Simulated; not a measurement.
An input:

```yaml
crystal:
  lattice:
    - [3.5093872618, 0.0, 0.0]
    - [-1.7546936309, 3.0392185204, 0.0]
    - [0.0, 0.0, 5.6321630627]
  atoms:
    - { symbol: Tb, position: [0.3333333333, 0.6666666667, 0.25], spin: 5.835 }
    - { symbol: Tb, position: [0.6666666667, 0.3333333333, 0.75], spin: 5.835 }
hamiltonian:
  xc: blyp
  pseudopotentials:
    kind: paw
    paw:
      Tb: "pseudopotentials/Tb.paw"
basis:
  ecutwfc: 420
  fft_grid_basis: typed
kpoints:
  mp_grid: { grid: [13, 13, 7], shift: [0, 0, 0] }
magnetization:
  spin_polarized: true
scf:
  occupations: { method: fermi_dirac, width: 0.05 }
output:
  stress: true
```

and its output:

```
Warning: where this run starts from atoms, the 4f shell of Tb (site 0, from 0) starts with a moment of 5.55 μB, by Hund's first rule and in the place of the 5.84 μB that the deck gives it, the electrons of either spin spread evenly over its orbitals. The first iterations hold it so, then one of them chooses the order of the orbitals in the run's own bands; that SCF has its whole band count from the start. From atoms the spins of two such shells start parallel, and a state with them opposed can lie lower; the other sense is tried behind the close alone, where the run goes by scf.lower_state_search: standard or full and nothing bars that. To start from spheres of the given moment, with no order chosen, type scf.initial_density.shell_occupations: []
Warning: where this run starts from atoms, the 4f shell of Tb (site 1, from 0) starts with a moment of 5.55 μB, by Hund's first rule and in the place of the 5.84 μB that the deck gives it, the electrons of either spin spread evenly over its orbitals. The first iterations hold it so, then one of them chooses the order of the orbitals in the run's own bands; that SCF has its whole band count from the start. From atoms the spins of two such shells start parallel, and a state with them opposed can lie lower; the other sense is tried behind the close alone, where the run goes by scf.lower_state_search: standard or full and nothing bars that. To start from spheres of the given moment, with no order chosen, type scf.initial_density.shell_occupations: []
Engine: dft, aarch64-unknown-linux-gnu
Pseudopotentials: kind: paw
Pseudopotential: Tb, paw, valence charge 19, recommended cutoff 420 eV (normal) 
Functional definition: BLYP
  parameter beta = 0.0042
  parameter a = 0.04918
  parameter b = 0.132
  parameter c = 0.2533
  parameter d = 0.349
  exchange = b88_x(beta = beta)
  correlation = lyp_c(a = a, b = b, c = c, d = d)
Crystal: 2 atoms, lattice volume = 60.071 Å³
Basis set: ecut = 420 eV, 1165 PW (Γ), exchange–correlation on 48×48×80 points (8 copies of the dense FFT grid, shifted against one another)
Bands: 30, of which v1, the nominal top of the filled ones, is band 19 counted from 1 (18 counted from 0)
Symmetry: 24 space group operations
Space group: P63/mmc (ITA 194), of the structure as read, at distance tolerance 3.9e-5 Å
Magnetic group: BNS 194.263 (UNI 1493), of the structure as read, at distance tolerance 3.9e-5 Å
k-points: 84 of 1183
Non-local potential: Tb, projectors of the file, l = 0: 3, l = 1: 2, l = 2: 2, l = 3: 3
PAW form: soft (Blöchl's): semilocal exchange-correlation on the pseudo side does not see the compensation charge
PAW frozen core: Tb, regenerated for the run's functional, and the local potential with it (the file was generated under x = pbe(κ = 0.804, μ = 0.2195149727645171), c = pbe(β = 0.06672455060314922))
PAW one-centre angular grid: Tb, 590 points (default); XC on 64 Gauss nodes
Initial density: superposition of atomic densities (chi_scale 0.1, normalization cell)
Initial wavefunctions: pseudopotential atomic-orbital guess
Functional: x = b88, c = lyp
SCF iter   1: F=—  HF=-19932.731632 eV  |F-HF|=—  |Δ(HF+E_count)|=         —  Δρ=3.55e-2 (↑5.11e-3 ↓3.55e-2)  dr2=6.88e-1  dr2_m=1.54e-1  M=11.378 μB ∫|m|=11.387 μB  β_m=0.30  ethr=3.10e-3  ⟨swp⟩=5.7  Hψ=19573  notcnv=0  defer=32
spin=Collinear: Kerker preconditioning applied to the charge; magnetization (m = ρ↑ − ρ↓) channel mixes plain (no charge-response kernel on spin).
...
SCF iter  11: F=—  HF=-19930.921076 eV  |F-HF|=—  |Δ(HF+E_count)|=         —  Δρ=1.17e-2 (↑4.87e-4 ↓1.17e-2)  dr2=1.11e-2  dr2_m=1.90e-2  M=11.811 μB ∫|m|=11.811 μB  β_m=1.00  ethr=2.58e-8  ⟨swp⟩=2.0  Hψ=8727  notcnv=0  defer=21
Mixer restart at iter 11: flushing history
SCF iter  12: F=—  HF=-19930.386731 eV  |F-HF|=—  |Δ(HF+E_count)|=   5.34e-1  Δρ=1.50e-3 (↑6.81e-4 ↓1.50e-3)  dr2=1.11e-3  dr2_m=1.56e-4  M=11.841 μB ∫|m|=11.841 μB  β_m=0.92  ethr=1.32e-4  ⟨swp⟩=2.8  Hψ=9256  notcnv=0  defer=33
SCF iter  13: F=—  HF=-19930.388508 eV  |F-HF|=—  |Δ(HF+E_count)|=   1.78e-3  Δρ=9.46e-4 (↑9.46e-4 ↓8.73e-4)  dr2=1.05e-3  dr2_m=5.87e-5  M=11.861 μB ∫|m|=11.861 μB  β_m=0.92  ethr=2.92e-6  ⟨swp⟩=2.0  Hψ=10856  notcnv=0  defer=34
SCF iter  14: F=—  HF=-19930.388292 eV  |F-HF|=—  |Δ(HF+E_count)|=         —  Δρ=6.69e-4 (↑4.51e-4 ↓6.69e-4)  dr2=4.40e-4  dr2_m=3.04e-5  M=11.865 μB ∫|m|=11.865 μB  ethr=2.76e-6  ⟨swp⟩=2.0  Hψ=9937  notcnv=0  defer=32
Mixer restart at iter 14: flushing history
SCF iter  15: F=—  HF=-19930.471134 eV  |F-HF|=—  |Δ(HF+E_count)|=         —  Δρ=7.45e-5 (↑7.45e-5 ↓3.94e-5)  dr2=4.87e-6  dr2_m=3.40e-7  M=11.757 μB ∫|m|=11.762 μB  β_m=0.92  ethr=2.58e-8  ⟨swp⟩=7.5  Hψ=16641  notcnv=0  defer=21
SCF iter  16: F=—  HF=-19930.471136 eV  |F-HF|=—  |Δ(HF+E_count)|=   2.85e-6  Δρ=1.18e-4 (↑8.52e-5 ↓1.18e-4)  dr2=1.86e-5  dr2_m=1.98e-7  M=11.756 μB ∫|m|=11.761 μB  β_m=0.58  ethr=1.28e-8  ⟨swp⟩=2.4  Hψ=10820  notcnv=0  defer=22  recentre
SCF iter  17: F=—  HF=-19930.471129 eV  |F-HF|=—  |Δ(HF+E_count)|=   7.13e-6  Δρ=2.35e-5 (↑1.98e-5 ↓2.35e-5)  dr2=4.85e-7  dr2_m=1.70e-7  M=11.756 μB ∫|m|=11.761 μB  β_m=0.66  ethr=1.28e-8  ⟨swp⟩=2.0  Hψ=8691  notcnv=0  defer=21
SCF iter  18: F=—  HF=-19930.471130 eV  |F-HF|=—  |Δ(HF+E_count)|=   1.23e-6  Δρ=2.53e-5 (↑4.31e-6 ↓2.53e-5)  dr2=3.25e-7  dr2_m=9.84e-8  M=11.756 μB ∫|m|=11.761 μB  β_m=0.54  ethr=1.28e-9  ⟨swp⟩=2.1  Hψ=7888  notcnv=0  defer=21
SCF iter  19: F=—  HF=-19930.471131 eV  |F-HF|=—  |Δ(HF+E_count)|=   5.19e-7  Δρ=4.96e-6 (↑4.62e-6 ↓4.96e-6)  dr2=2.68e-8  dr2_m=6.95e-9  M=11.755 μB ∫|m|=11.760 μB  β_m=0.84  ethr=8.55e-10  ⟨swp⟩=2.1  Hψ=8738  notcnv=0  defer=22
SCF iter  20: F=—  HF=-19930.471131 eV  |F-HF|=—  |Δ(HF+E_count)|=   2.15e-8  Δρ=1.94e-6 (↑1.31e-6 ↓1.94e-6)  dr2=1.91e-9  dr2_m=1.13e-9  M=11.755 μB ∫|m|=11.760 μB  β_m=0.92  ethr=7.06e-11  ⟨swp⟩=2.5  Hψ=8908  notcnv=0  defer=21
SCF iter  21: F=—  HF=-19930.471131 eV  |F-HF|=—  |Δ(HF+E_count)|=   5.91e-9  Δρ=1.22e-6 (↑3.82e-7 ↓1.22e-6)  dr2=7.68e-10  dr2_m=2.23e-10  M=11.755 μB ∫|m|=11.760 μB  β_m=0.96  ethr=5.02e-12  ⟨swp⟩=2.0  Hψ=8380  notcnv=0  defer=21
SCF iter  22: F=-19930.471131 eV  HF=-19930.471131 eV  |F-HF|=5.60e-10  |Δ(HF+E_count)|=   2.30e-9  Δρ=1.23e-6 (↑2.24e-7 ↓1.23e-6)  dr2=7.09e-10  dr2_m=2.06e-10  M=11.755 μB ∫|m|=11.760 μB  ethr=2.02e-12  ⟨swp⟩=1.6  Hψ=14883  notcnv=0
SCF 1 converged in 22 iterations: F = -19930.471131 eV  dr2 = 7.09e-10
SCF converged after 22 iterations
Magnetization: 11.7548 μB (24.8774 up, 13.1226 down)
Absolute magnetization: 11.7599 μB (∫|ρ↑−ρ↓|, with the PAW one-centre terms)
Spin contamination: 0.1621 ħ² per cell (⟨S²⟩ above its minimum at these occupations)
Per-site moments (μB) at R_I (Å): [(5.842989557641522, 1.4310588443972732), (5.8429895576415225, 1.4310588443972732)]
Free energy (F): -19930.471131 eV
Harris-Foulkes:  -19930.471131 eV  (|F-HF|=5.60e-10)
Internal energy: -19930.379421 eV  (E = F + TS)
E sigma→0 (E₀):  -19930.425276 eV
Entropy (-TS):   -0.091710 eV (-45.855 meV/atom)
Fermi energy:    13.774107 eV
--- Per-component energies (eV) ---
  E_band       = 21.593373
  E_kinetic    = 708.657165
  E_local      = -5514.074301  (includes V_loc(G=0)·N_el)
  E_nonlocal   = 1327.144609
  E_hartree    = 2232.182365
  E_xc         = -372.923229
  E_vxc        = -402.759221  (∫ρ·V_xc dr)
  E_paw        = -13481.985858  (= ΣΔE_a)
  E_vpaw       = -561.737159  (= ΣTr[D̂ρ^β])
  E_aug_tail   = -0.000010  (compensation charges beyond the density's cutoff)
  E_ewald      = -4829.629706
  E_core_change = 0.249543  (= ΣΔE_core)
  E_smearing   = -0.091710  (= −TS)
  E_closure    = 0.000000  (closes the sum)
  Σ components = -19930.471131   (vs F -19930.471131, Δ=0.00e0)
--- Stress (GPa, compression-positive) ---
        3.865443       0.000000       0.000000
        0.000000       3.865443      -0.000000
        0.000000      -0.000000       4.233379
  P = ⅓ Tr σ = 3.9881 GPa (39.881 kbar)
```

With an open f shell the SCF can settle in more than one state.

Run time: the BLYP equation of state behind this (2 atoms in its input) needed 57 s of wall time on 4 threads (processor not recorded). The program was a development build.
